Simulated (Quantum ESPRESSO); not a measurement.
A run of Quantum ESPRESSO 7.5:

The input pw.in:

```
&CONTROL
  calculation = 'scf'
  prefix = 'pwscf'
  outdir = './tmp'
  pseudo_dir = './pseudo'
  tprnfor = .true.
  tstress = .true.
  disk_io = 'low'
/
&SYSTEM
  ibrav = 0
  nat = 2
  ntyp = 2
  ecutwfc = 80
  nbnd = 19
  occupations = 'smearing'
  smearing = 'mv'
  degauss = 0.01469973
/
&ELECTRONS
  conv_thr = 4d-10
  electron_maxstep = 120
  mixing_beta = 0.3
/
ATOMIC_SPECIES
Mo    95.9500 Mo.upf
P     30.9738 P.upf
CELL_PARAMETERS angstrom
   0.0000000000    2.6526591200    2.6526591200
   2.6526591200    0.0000000000    2.6526591200
   2.6526591200    2.6526591200    0.0000000000
ATOMIC_POSITIONS angstrom
Mo     2.6526591200    2.6526591200    2.6526591200
P      0.0000000000    0.0000000000    0.0000000000
K_POINTS automatic
6 6 6 0 0 0
HUBBARD {atomic}
U Mo-4d 3.5
```

File scf2.in:

```
&CONTROL
  calculation = 'scf'
  prefix = 'pwscf'
  outdir = './tmp'
  pseudo_dir = './pseudo'
  tprnfor = .true.
  tstress = .true.
  disk_io = 'low'
/
&SYSTEM
  ibrav = 0
  nat = 2
  ntyp = 2
  ecutwfc = 80
  nbnd = 19
  occupations = 'smearing'
  smearing = 'mv'
  degauss = 0.01469973
/
&ELECTRONS
  conv_thr = 1d-13
  electron_maxstep = 120
  mixing_beta = 0.3
  startingpot = 'file'
  startingwfc = 'file'
/
ATOMIC_SPECIES
Mo    95.9500 Mo.upf
P     30.9738 P.upf
CELL_PARAMETERS angstrom
   0.0000000000    2.6526591200    2.6526591200
   2.6526591200    0.0000000000    2.6526591200
   2.6526591200    2.6526591200    0.0000000000
ATOMIC_POSITIONS angstrom
Mo     2.6526591200    2.6526591200    2.6526591200
P      0.0000000000    0.0000000000    0.0000000000
K_POINTS automatic
6 6 6 0 0 0
HUBBARD {atomic}
U Mo-4d 3.5
```

The input ph.in:

```
phonons of MoP
&INPUTPH
  prefix = 'pwscf'
  outdir = './tmp'
  tr2_ph = 1d-16
  fildyn = 'dyn'
  niter_ph = 60
  alpha_mix(1) = 0.4
/
0.0000000000 0.0000000000 0.0000000000
```

Contents of dynmat.in:

```
&INPUT
  fildyn = 'dyn'
  asr = 'crystal'
  filout = 'dynmat.disp'
  fileig = 'dynmat.eig'
/
```

relax_v0.99.in

```
&CONTROL
  calculation = 'relax'
  prefix = 'pwscf'
  outdir = './tmp'
  pseudo_dir = './pseudo'
  tprnfor = .true.
  tstress = .true.
  disk_io = 'low'
  nstep = 30
  forc_conv_thr = 0.0001
  etot_conv_thr = 1d-06
/
&SYSTEM
  ibrav = 0
  nat = 2
  ntyp = 2
  ecutwfc = 80
  nbnd = 19
  occupations = 'smearing'
  smearing = 'mv'
  degauss = 0.01469973
/
&ELECTRONS
  conv_thr = 1d-13
  electron_maxstep = 120
  mixing_beta = 0.3
/
&IONS
  ion_dynamics = 'bfgs'
/
ATOMIC_SPECIES
Mo    95.9500 Mo.upf
P     30.9738 P.upf
CELL_PARAMETERS angstrom
   0.0000000000    2.6437872841    2.6437872841
   2.6437872841    0.0000000000    2.6437872841
   2.6437872841    2.6437872841    0.0000000000
ATOMIC_POSITIONS angstrom
Mo     2.6437872841    2.6437872841    2.6437872841
P      0.0000000000    0.0000000000    0.0000000000
K_POINTS automatic
6 6 6 0 0 0
HUBBARD {atomic}
U Mo-4d 3.5
```

File ph_v0.99.in:

```
phonons at 0.99 of the volume
&INPUTPH
  prefix = 'pwscf'
  outdir = './tmp'
  tr2_ph = 1d-16
  fildyn = 'dyn_v0.99'
  niter_ph = 60
  alpha_mix(1) = 0.4
/
0.0000000000 0.0000000000 0.0000000000
```

File relax_v1.01.in:

```
&CONTROL
  calculation = 'relax'
  prefix = 'pwscf'
  outdir = './tmp'
  pseudo_dir = './pseudo'
  tprnfor = .true.
  tstress = .true.
  disk_io = 'low'
  nstep = 30
  forc_conv_thr = 0.0001
  etot_conv_thr = 1d-06
/
&SYSTEM
  ibrav = 0
  nat = 2
  ntyp = 2
  ecutwfc = 80
  nbnd = 19
  occupations = 'smearing'
  smearing = 'mv'
  degauss = 0.01469973
/
&ELECTRONS
  conv_thr = 1d-13
  electron_maxstep = 120
  mixing_beta = 0.3
/
&IONS
  ion_dynamics = 'bfgs'
/
ATOMIC_SPECIES
Mo    95.9500 Mo.upf
P     30.9738 P.upf
CELL_PARAMETERS angstrom
   0.0000000000    2.6614720057    2.6614720057
   2.6614720057    0.0000000000    2.6614720057
   2.6614720057    2.6614720057    0.0000000000
ATOMIC_POSITIONS angstrom
Mo     2.6614720057    2.6614720057    2.6614720057
P      0.0000000000    0.0000000000    0.0000000000
K_POINTS automatic
6 6 6 0 0 0
HUBBARD {atomic}
U Mo-4d 3.5
```

ph_v1.01.in

```
phonons at 1.01 of the volume
&INPUTPH
  prefix = 'pwscf'
  outdir = './tmp'
  tr2_ph = 1d-16
  fildyn = 'dyn_v1.01'
  niter_ph = 60
  alpha_mix(1) = 0.4
/
0.0000000000 0.0000000000 0.0000000000
```

Potentials or basis: PseudoDojo 0.4.1 SR LDA standard.

Launch:

```bash
$ OMP_NUM_THREADS=1 pw.x -in pw.in > pw.out
$ OMP_NUM_THREADS=1 pw.x -in scf2.in > scf2.out
$ OMP_NUM_THREADS=1 ph.x -in ph.in > ph.out
$ OMP_NUM_THREADS=1 dynmat.x -in dynmat.in > dynmat.out
$ OMP_NUM_THREADS=1 pw.x -in relax_v0.99.in > relax_v0.99.out
$ OMP_NUM_THREADS=1 ph.x -in ph_v0.99.in > ph_v0.99.out
$ OMP_NUM_THREADS=1 pw.x -in relax_v1.01.in > relax_v1.01.out
$ OMP_NUM_THREADS=1 ph.x -in ph_v1.01.in > ph_v1.01.out
```

Hardware: 1 thread of Arm Neoverse V2 (shared host).

Task: How long does it take, and how much memory?

Result: Wall time 12 min on 1 thread of Arm Neoverse V2 (shared host), peak memory 0.1 GiB. Counts: scf iterations 47, k pools 1, bands 19, k points 16, g dense 24309.
